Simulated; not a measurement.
# Two states of CrWO4

```
CELL_PARAMETERS angstrom
4.55941 2.86817 0.00000
4.55941 -2.86817 0.00000
0.18245 0.00000 -4.56230
ATOMIC_POSITIONS crystal
Cr 0.25900 0.25900 0.51420
Cr 0.74100 0.74100 0.48580
W 0.77160 0.22840 0.00000
W 0.22840 0.77160 0.00000
O 0.39530 0.90550 0.69880
O 0.09450 0.60470 0.30120
O 0.60470 0.09450 0.30120
O 0.90550 0.39530 0.69880
O 0.11410 0.11410 0.22090
O 0.88590 0.88590 0.77910
O 0.40230 0.40230 0.80250
O 0.59770 0.59770 0.19750
```

The numbers come from plane-wave PAW DFT: PBE, with U_eff = 2.02 eV on Cr d (all-electron-ortho-atomic projectors), 420 eV, 4×4×4 Γ-centred k points, cold occupations (width 0.045 eV). Nothing was relaxed.

State A: Cr1 down, Cr2 up (collinear spin). State B: Cr1 up, Cr2 up (collinear spin).

**Question.** Compare the two self-consistent states.

**Answer.** State A is lower by 6.4 meV an atom at zero smearing.

| state | free energy (meV/atom) | largest moment in a small sphere (μB) | net moment (μB/cell) | gap on mesh (eV) | pressure (GPa) | largest force (eV/Å) |
| --- | --- | --- | --- | --- | --- | --- |
| A | 0.0 | 2.23 | 0.00 | 0.92 | 19.4 | 1.20 |
| B | 6.4 | 2.27 | 6.00 | 0.52 | 19.9 | 1.17 |

Origin: a known structure type with other elements, at an estimated volume, so it need not be a known compound. Caveats: no spin-orbit coupling, which can shift this gap by tenths of an eV; atoms or cell far from equilibrium.

Of two timed runs behind this (inputs of 12 atoms), the shorter needed 65 s of wall time and the longer 96 s, on 2 threads of Intel Xeon Platinum 8559C (Emerald Rapids). Launch command: `dft run input.yaml --threads 2 --pin off --max-ram 5120MiB --backend cpu --events-out ev --progress --plain --runs-dir out`. The hosts were shared, and the program was a development build.
